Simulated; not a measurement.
## KCoF3, a known structure type with other elements, at an estimated volume

```xyz
5
Lattice="4.1138 0.0000 0.0000 0.0000 4.1138 0.0000 0.0000 0.0000 4.1138" Properties=species:S:1:pos:R:3 pbc="T T T"
Co    2.0569    2.0569    2.0569
F     2.0569    2.0569    0.0000
F     0.0000    2.0569    2.0569
F     2.0569    0.0000    2.0569
K     0.0000    0.0000    0.0000
```

Single point with PBE, with U_eff = 1.86 eV on Co d (all-electron-ortho-atomic projectors), spin-orbit coupling. Cutoff 420 eV, PAW datasets, 6×6×6 Γ-centred k mesh, fermi-dirac filling (width 0.1 eV).

Magnetic state (reached from a saved solution, and it need not be the lowest): Co1 along (-0.58, -0.58, 0.57).

What is the character of the valence top and the conduction bottom?

Within 0.7 eV of the edges, the states project mainly on Co d (81 %) and F p (19 %) below the gap and on Co d (95 %) above it.

What does the stress say?

The pressure is 1.3 GPa (compression positive), so with the atoms held at these fractions the cell would first expand.

What is the band gap?

The gap is 1.66 eV, indirect (the least direct gap found is 2.35 eV).

How large are the moments?

Co1 2.75 μB of spin moment in Bader basins; net size 2.99 μB a cell.

Which element gives electrons and which takes them?

Bader charges in e: K +0.89, Co +1.48, F -0.79. In the mean Co gives up most and F takes most.

Origin: a known structure type with other elements, at an estimated volume, so it need not be a known compound. Caveats: gaps of Fe, Co and Ni magnets come out low on these datasets; the SCF threshold is loose for a stress.

The run behind this (5 atoms in its input) took 2.1 min of wall time on 2 threads (processor not recorded). The program was a development build.
